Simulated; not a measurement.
# The graphene bilayer (AB) between two gates

Aim: charge, voltage and capacitance of the graphene bilayer (AB) in a field-effect set-up.

Main program and level: unnamed code; plane-wave DFT, PBE-D3(BJ), built-in PAW, in the first sound run; inputs show where later runs differ.

Most raw output is cut from this account.

### 1. The structure

The cell holds 4 atoms: 4 C. Its edges and angles: a = 2.467 Å, b = 2.467 Å, c = 37.750 Å, α = 90.0°, β = 90.0°, γ = 120.0°. Regions: layer 1: graphene, 2 atoms (2 C); layer 2: graphene, 2 atoms (2 C). Vacuum lies along c.

### 2. Relaxing the slab

The starting cell is a guess, so the in-plane lattice and the atoms are relaxed first, with the slab cut off from its images along the normal.

input.yaml

```yaml
crystal:
  lattice:
    - [2.467, 0.0, 0.0]
    - [-1.2335, 2.1364846711, 0.0]
    - [0.0, 0.0, 37.750000002]
  atoms:
    - { symbol: C, position: [0.6666666667, 0.3333333333, 0.455629139] }
    - { symbol: C, position: [0.3333333333, 0.6666666667, 0.455629139] }
    - { symbol: C, position: [0.0, 0.0, 0.544370861] }
    - { symbol: C, position: [0.6666666667, 0.3333333333, 0.544370861] }
  periodic: [true, true, false]
kpoints:
  mp_grid: { grid: [18, 18, 1] }
hamiltonian:
  xc: pbe
  dispersion: d3bj
scf:
  occupations: { method: fermi_dirac, width: 0.05 }
  convergence: { dr2_threshold: 1.0e-09 }
relax:
  f_tol: 0.004
  max_steps: 90
  cell: {}
output:
  write_potential: true
  write_density: true
  volumetric_format: npy
```

Started as:

```sh
$ dft run input.yaml --threads 4 --pin off --max-ram 16384MiB --backend cpu --events-out ev --progress --plain --runs-dir out
```

The job ended after 21 s (4 threads of Arm Neoverse N1, shared host; peak memory 0.49 GiB; 76 s of CPU time).

The steps of the relaxation:

| step | energy less that of the first step (eV) | largest force component (eV/Å) | volume (Å³) |
| --- | --- | --- | --- |
| 1 | 0.0000 | 0.0175 | 198.97 |
| 2 | 0.0010 | 0.0195 | 198.78 |
| 3 | -0.0006 | 0.0033 | 198.74 |
| 4 | -0.0007 | 0.0005 | 198.71 |
| 5* | -0.0005 | 0.0005 | 198.71 |

Relaxation steps marked * repeat the geometry before them on a plane-wave basis chosen anew for their cell, so energy and pressure can jump there. Relaxation step 2 was tried and not accepted.

Forces are held to the 12 operations that the run works with; a distortion that breaks them can't arise in this run.

| cell as run | before | after | change |
| --- | --- | --- | --- |
| a (Å) | 2.467 | 2.465 | -0.1 % |
| b (Å) | 2.467 | 2.465 | -0.1 % |

The atoms that moved most (Å, along periodic axes as changes of fractional coordinates times the final cell, across vacuum about the mean position):

| atom | dx | dy | dz | length |
| --- | --- | --- | --- | --- |
| C2 | 0.000 | 0.000 | -0.026 | 0.026 |
| C3 | 0.000 | 0.000 | 0.026 | 0.026 |
| C1 | 0.000 | 0.000 | -0.026 | 0.026 |
| C4 | 0.000 | 0.000 | 0.026 | 0.026 |

The relaxed structure:

```xyz
4
Lattice="2.4654 0.0000 0.0000 -1.2327 2.1351 0.0000 0.0000 0.0000 37.7500" Properties=species:S:1:pos:R:3
C     1.2327    0.7117   17.1741
C     0.0000    1.4234   17.1736
C     0.0000    0.0000   20.5764
C     1.2327    0.7117   20.5759
```

This step gave:

| Property | Result |
| --- | --- |
| energy at zero smearing | -1004.2209 eV |

The lattice constant a goes from 2.467 to 2.465 Å.

### 3. Gated layer, added electrons 0, start network

The slab is cut off from its images along the normal. A charged sheet stands for each gate, the layer takes the opposite charge, and a barrier ahead of the sheet keeps electrons from leaking to it. The uncharged case sets the zero; a dense mesh is needed because few carriers fill a small part of the zone.

The cell differs from the one that the last finished run ended in (c 37.750 → 36.803 Å).

input.yaml

```yaml
crystal:
  lattice:
    - [2.4653622414, 0.0, 0.0]
    - [-1.2326811207, 2.1350663306, 0.0]
    - [0.0, 0.0, 36.8027371225]
  atoms:
    - { symbol: C, position: [0.6666666667, 0.3333333333, 0.4537840015] }
    - { symbol: C, position: [0.3333333333, 0.6666666667, 0.4537705971] }
    - { symbol: C, position: [0.0, 0.0, 0.5462294029] }
    - { symbol: C, position: [0.6666666667, 0.3333333333, 0.5462159985] }
  periodic: [true, true, false]
  symmetry: { detect: true }
kpoints:
  mp_grid: { grid: [114, 114, 1] }
  band_path:
    path: [[0, 0, 0], [0.5, 0, 0], [0.33333333, 0.33333333, 0], [0, 0, 0]]
    npoints: 16
hamiltonian:
  xc: pbe
  dispersion: d3bj
scf:
  occupations: { method: fermi_dirac, width: 0.02585 }
  convergence: { dr2_threshold: 1.0e-10 }
output:
  forces: true
  eigenvalues: true
  dos: { projected: true, e_range: [-3, 3], de: 0.01 }
  write_potential: true
  write_density: true
  volumetric_format: npy
  elf: true
external_charges:
  - { charge: 0, barrier: 10, axis: 3, height: 23.603, sigma: 0.25 }
  - { charge: 0, barrier: 10, axis: 3, height: 13.2, sigma: 0.25 }
```

Run time: 3.6 min. Hardware: 4 threads; peak memory 2.7 GiB; 14 min of CPU time.

This step gave:

```
potential beyond the upper barrier and gate, less the barrier, from the Fermi level : 4.261 eV
```

Running mean over a fixed 2.5 Å (it still follows the layers) of the planar mean; beyond a gate it holds the 10 eV model barrier. Table of electron's electrostatic potential energy less the Fermi level by z:

| z (Å) | electron's electrostatic potential energy less the Fermi level (eV) |
| --- | --- |
| 4 | 14.3 |
| 5 | 14.3 |
| 6 | 14.3 |
| 7 | 14.3 |
| 8 | 14.3 |
| 9 | 14.3 |
| 10 | 14.3 |
| 11 | 14.3 |
| 12 | 13.7 |
| 13 | 10.1 |
| 14 | 6.02 |
| 15 | 2.39 |
| 16 | -7.66 |
| 17 | -8.65 |
| 18 | -2.22 |
| 19 | -4.49 |
| 20 | -8.77 |
| 21 | -6.36 |
| 22 | 3.35 |
| 23 | 6.83 |
| 24 | 10.8 |
| 25 | 14.1 |
| 26 | 14.3 |
| 27 | 14.3 |
| 28 | 14.3 |
| 29 | 14.3 |
| 30 | 14.3 |
| 31 | 14.3 |
| 32 | 14.3 |
| 33 | 14.3 |

The density of states has structure finer than the step of the table below, so its rows give means over 0.1 eV, whole bins alone (the curve runs from -3 to 1.99 eV). Peaks (eV: height): -2.55: 1.13, -2.22: 1.22, 1.54: 1.47, 1.87: 1.26.

Table of density of states by energy, zero at the Fermi level; means over each step:

| energy (eV) | density of states (states/eV a cell) |
| --- | --- |
| -2.9 | 0.736 |
| -2.8 | 0.770 |
| -2.7 | 0.820 |
| -2.6 | 0.937 |
| -2.5 | 0.975 |
| -2.4 | 0.875 |
| -2.3 | 0.911 |
| -2.2 | 1.04 |
| -2.1 | 0.797 |
| -2.0 | 0.677 |
| -1.9 | 0.597 |
| -1.8 | 0.536 |
| -1.7 | 0.484 |
| -1.6 | 0.439 |
| -1.5 | 0.399 |
| -1.4 | 0.363 |
| -1.3 | 0.329 |
| -1.2 | 0.298 |
| -1.1 | 0.268 |
| -1.0 | 0.241 |
| -0.9 | 0.214 |
| -0.8 | 0.188 |
| -0.7 | 0.164 |
| -0.6 | 0.140 |
| -0.5 | 0.117 |
| -0.4 | 0.0944 |
| -0.3 | 0.0612 |
| -0.2 | 0.0441 |
| -0.1 | 0.0329 |
| 0.0 | 0.0155 |
| 0.1 | 0.0271 |
| 0.2 | 0.0369 |
| 0.3 | 0.0533 |
| 0.4 | 0.0914 |
| 0.5 | 0.117 |
| 0.6 | 0.144 |
| 0.7 | 0.173 |
| 0.8 | 0.204 |
| 0.9 | 0.239 |
| 1.0 | 0.278 |
| 1.1 | 0.325 |
| 1.2 | 0.382 |
| 1.3 | 0.458 |
| 1.4 | 0.578 |
| 1.5 | 0.936 |
| 1.6 | 1.08 |
| 1.7 | 0.884 |
| 1.8 | 0.933 |
| 1.9 | 1.08 |

Projected DOS per atom over height of the atomic layer and energy from the Fermi level. Layers: C2 C2 from below.

Ten even steps from '_' (0.006 states/eV) to '@' (0.241 states/eV), each cell a mean:
```
@@@@
@@@@
****
----
::::
....
....
____
____
____
____
....
....
::::
----
====
++++
****
@@@@
@@@@
%%%%
####
```
Columns: height of the atomic layer (Å) from 16.7 to 20.1; rows upwards: energy from the Fermi level (eV) from -2.98 to 1.97.

The electronic bands at the labelled points (eV, zero at the Fermi level):

| point | band 5 | band 6 | band 7 | band 8 | band 9 | band 10 | band 11 | band 12 |
| --- | --- | --- | --- | --- | --- | --- | --- | --- |
| Γ | -3.04 | -3.04 | -3.03 | -3.03 | 3.96 | 4.79 | 7.36 | 8.33 |
| halfway | -6.31 | -5.46 | -5.06 | -5.04 | 5.88 | 6.66 | 7.16 | 7.37 |
| M | -6.44 | -6.41 | -2.54 | -2.21 | 1.55 | 1.87 | 7.30 | 7.48 |
| halfway | -8.26 | -8.22 | -1.94 | -1.62 | 1.40 | 1.56 | 9.79 | 10.04 |
| K | -10.56 | -10.56 | -0.31 | 0.00 | 0.00 | 0.31 | 10.59 | 10.59 |
| halfway | -6.42 | -6.41 | -5.73 | -4.91 | 6.26 | 6.48 | 6.53 | 7.36 |
| Γ | -3.04 | -3.04 | -3.03 | -3.03 | 3.96 | 4.79 | 7.36 | 8.33 |

Valence density in the ca plane at fractional y = 0.333, with atoms of C within 0.2 Å of it. It is the smooth field of the valence electrons, not physical close to the nuclei.

Ten even steps from '0' (0.0 e/Å³) to '9' (1.8 e/Å³), each cell a mean:
```
00000000000000000002685200001586310000000000
00000000000000000003797200002698310000000000
00000000000000000013897300002698410000000000
00000000000000000003796200002698310000000000
00000000000000000002575200001476200000000000
00000000000000000001453100001354200000000000
00000000000000000001343100001343100000000000
00000000000000000001453100001354200000000000
```
Columns run along c (16.0 Å, from fractional 0.25 to 0.68 of the cell), rows up along a (2.5 Å). Atoms in or near the plane, at fractional coordinates: C at (0.45, 0.67), C at (0.55, 0.67).

Electrostatic potential energy in the ca plane at fractional y = 0.333, with atoms of C within 0.2 Å of it. With pseudopotentials it is smooth inside the atoms' cores, unlike the true potential.

Ten even steps from '0' (-52 eV) to '9' (10 eV), each cell a mean:
```
99999999999988888887435788887534678888889999
99999999999988888876101678886200578888889999
99999999999988888875000678886100478888889999
99999999999988888876202688887301678888889999
99999999999988888887545788887645778888889999
99999999999988888887656788887666788888889999
99999999999988888887656788887656788888889999
99999999999988888887666788887656788888889999
```
Columns run along c (16.0 Å, from fractional 0.25 to 0.68 of the cell; values clipped at the 3rd and 97th percentile), rows up along a (2.5 Å). Atoms in or near the plane, at fractional coordinates: C at (0.45, 0.67), C at (0.55, 0.67).

ELF in the ca plane at fractional y = 0.333, with atoms of C within 0.2 Å of it. It is the smooth field of the valence electrons, not physical close to the nuclei.

Ten even steps from '0' (0.00) to '9' (0.78), each cell a mean:
```
00000000000000000258999740037999862000000000
00000000000000001368646850047745863100000000
00000000000000001368314750047513774100000000
00000000000000001368767850047867863100000000
00000000000000000258999740037999852000000000
00000000000000000136887620025788641000000000
00000000000000000135676520024676531000000000
00000000000000000136898630026898741000000000
```
Columns run along c (16.0 Å, from fractional 0.25 to 0.68 of the cell), rows up along a (2.5 Å). Atoms in or near the plane, at fractional coordinates: C at (0.45, 0.67), C at (0.55, 0.67).

There is no gap.

### 4. Gated layer, added electrons 1×10¹³ per cm², start atoms

input.yaml, the sections that differ from step 3:

```yaml
total_charge: -0.005264
kpoints:
  mp_grid: { grid: [114, 114, 1] }
output:
  forces: true
  eigenvalues: true
  write_potential: true
  write_density: true
  volumetric_format: npy
external_charges:
  - { charge: 0, barrier: 10, axis: 3, height: 23.603, sigma: 0.25 }
  - { charge: 0.002632, axis: 3, height: 25.103, sigma: 0.5 }
  - { charge: 0, barrier: 10, axis: 3, height: 13.2, sigma: 0.25 }
  - { charge: 0.002632, axis: 3, height: 11.7, sigma: 0.5 }
# crystal, hamiltonian, scf: as in step 3
```

The job ended after 4.1 min (4 threads; peak memory 2.8 GiB).

Numbers from this step:

```yaml
potential_beyond_the_upper_barrier_and_gate_less_the_barrier_from_the_fermi_level: 3.714 eV
```

Against the uncharged case this takes +0.55 V.

### 5. Gated layer, added electrons 3×10¹³ per cm², start atoms

Changes to input.yaml since step 4:

```diff
@@ -12,3 +12,3 @@
   symmetry: { detect: true }
-total_charge: -0.005264
+total_charge: -0.015792
 kpoints:
@@ -29,4 +29,4 @@
   - { charge: 0, barrier: 10, axis: 3, height: 23.603, sigma: 0.25 }
-  - { charge: 0.002632, axis: 3, height: 25.103, sigma: 0.5 }
+  - { charge: 0.007896, axis: 3, height: 25.103, sigma: 0.5 }
   - { charge: 0, barrier: 10, axis: 3, height: 13.2, sigma: 0.25 }
-  - { charge: 0.002632, axis: 3, height: 11.7, sigma: 0.5 }
+  - { charge: 0.007896, axis: 3, height: 11.7, sigma: 0.5 }
```

Elapsed: 4 min, on 4 threads; peak memory 2.8 GiB; 16 min of CPU time.

Against the uncharged case this takes +1.44 V.

### 6. Gated layer, added electrons 6×10¹³ per cm², start atoms

Changes to input.yaml since step 5:

```diff
@@ -12,3 +12,3 @@
   symmetry: { detect: true }
-total_charge: -0.015792
+total_charge: -0.031582
 kpoints:
@@ -29,4 +29,4 @@
   - { charge: 0, barrier: 10, axis: 3, height: 23.603, sigma: 0.25 }
-  - { charge: 0.007896, axis: 3, height: 25.103, sigma: 0.5 }
+  - { charge: 0.015791, axis: 3, height: 25.103, sigma: 0.5 }
   - { charge: 0, barrier: 10, axis: 3, height: 13.2, sigma: 0.25 }
-  - { charge: 0.007896, axis: 3, height: 11.7, sigma: 0.5 }
+  - { charge: 0.015791, axis: 3, height: 11.7, sigma: 0.5 }
```

It took 3.6 min on 4 threads; peak memory 2.8 GiB.

Against the uncharged case this takes +2.64 V.

### 7. Gated layer, added electrons 10×10¹³ per cm², start atoms

Changes to input.yaml since step 6:

```diff
@@ -12,3 +12,3 @@
   symmetry: { detect: true }
-total_charge: -0.031582
+total_charge: -0.052638
 kpoints:
@@ -29,4 +29,4 @@
   - { charge: 0, barrier: 10, axis: 3, height: 23.603, sigma: 0.25 }
-  - { charge: 0.015791, axis: 3, height: 25.103, sigma: 0.5 }
+  - { charge: 0.026319, axis: 3, height: 25.103, sigma: 0.5 }
   - { charge: 0, barrier: 10, axis: 3, height: 13.2, sigma: 0.25 }
-  - { charge: 0.015791, axis: 3, height: 11.7, sigma: 0.5 }
+  - { charge: 0.026319, axis: 3, height: 11.7, sigma: 0.5 }
```

Run time: 3.6 min. Hardware: 4 threads; peak memory 2.8 GiB; 14 min of CPU time.

Against the uncharged case this takes +4.19 V.

### 8. Gated layer, added electrons -1×10¹³ per cm², start atoms

Changes to input.yaml since step 7:

```diff
@@ -12,3 +12,3 @@
   symmetry: { detect: true }
-total_charge: -0.052638
+total_charge: 0.005264
 kpoints:
@@ -29,4 +29,4 @@
   - { charge: 0, barrier: 10, axis: 3, height: 23.603, sigma: 0.25 }
-  - { charge: 0.026319, axis: 3, height: 25.103, sigma: 0.5 }
+  - { charge: -0.002632, axis: 3, height: 25.103, sigma: 0.5 }
   - { charge: 0, barrier: 10, axis: 3, height: 13.2, sigma: 0.25 }
-  - { charge: 0.026319, axis: 3, height: 11.7, sigma: 0.5 }
+  - { charge: -0.002632, axis: 3, height: 11.7, sigma: 0.5 }
```

The job ended after 3.4 min (4 threads; peak memory 2.7 GiB; 13 min of CPU time).

Against the uncharged case this takes -0.53 V.

### 9. Gated layer, added electrons -3×10¹³ per cm², start atoms

Changes to input.yaml since step 8:

```diff
@@ -12,3 +12,3 @@
   symmetry: { detect: true }
-total_charge: 0.005264
+total_charge: 0.015792
 kpoints:
@@ -29,4 +29,4 @@
   - { charge: 0, barrier: 10, axis: 3, height: 23.603, sigma: 0.25 }
-  - { charge: -0.002632, axis: 3, height: 25.103, sigma: 0.5 }
+  - { charge: -0.007896, axis: 3, height: 25.103, sigma: 0.5 }
   - { charge: 0, barrier: 10, axis: 3, height: 13.2, sigma: 0.25 }
-  - { charge: -0.002632, axis: 3, height: 11.7, sigma: 0.5 }
+  - { charge: -0.007896, axis: 3, height: 11.7, sigma: 0.5 }
```

Elapsed: 3.5 min, on 4 threads; peak memory 2.7 GiB; 14 min of CPU time.

Against the uncharged case this takes -1.42 V.

### 10. Gated layer, added electrons -6×10¹³ per cm²

input.yaml, the sections that differ from step 9:

```yaml
total_charge: 0.031582
kpoints:
  mp_grid: { grid: [114, 114, 1] }
  band_path:
    path: [[0, 0, 0], [0.5, 0, 0], [0.33333333, 0.33333333, 0], [0, 0, 0]]
    npoints: 16
output:
  forces: true
  eigenvalues: true
  dos: { projected: true, e_range: [-3, 3], de: 0.01 }
  write_potential: true
  write_density: true
  volumetric_format: npy
  elf: true
external_charges:
  - { charge: 0, barrier: 10, axis: 3, height: 23.603, sigma: 0.25 }
  - { charge: -0.015791, axis: 3, height: 25.103, sigma: 0.5 }
  - { charge: 0, barrier: 10, axis: 3, height: 13.2, sigma: 0.25 }
  - { charge: -0.015791, axis: 3, height: 11.7, sigma: 0.5 }
# crystal, hamiltonian, scf: as in step 9
```

Elapsed: 3.7 min, on 4 threads; peak memory 2.7 GiB; 15 min of CPU time.

(Continued in part 2 of 2.)

[Logs are printed without paths, hosts, clocks, repeated set-up lines and the standing remarks that a program may print on its own settings, such as how far it seeks lower states.]

[Hosts, paths, dates, database ids (printed as entryN), source tags and the programs' standing remarks are cut or masked in the printed files.]

[Maps of the electrostatic potential energy from the program leave out the sawtooth potential of an applied field or a dipole correction, so their vacuum need not be flat; planar profiles and work functions include it.]

[The density of states shown here was stored with 400 of the rows of the run's finer table, so its peaks can read low, often by over a quarter, or be missed, and its means over a window can be off by a tenth or more.]
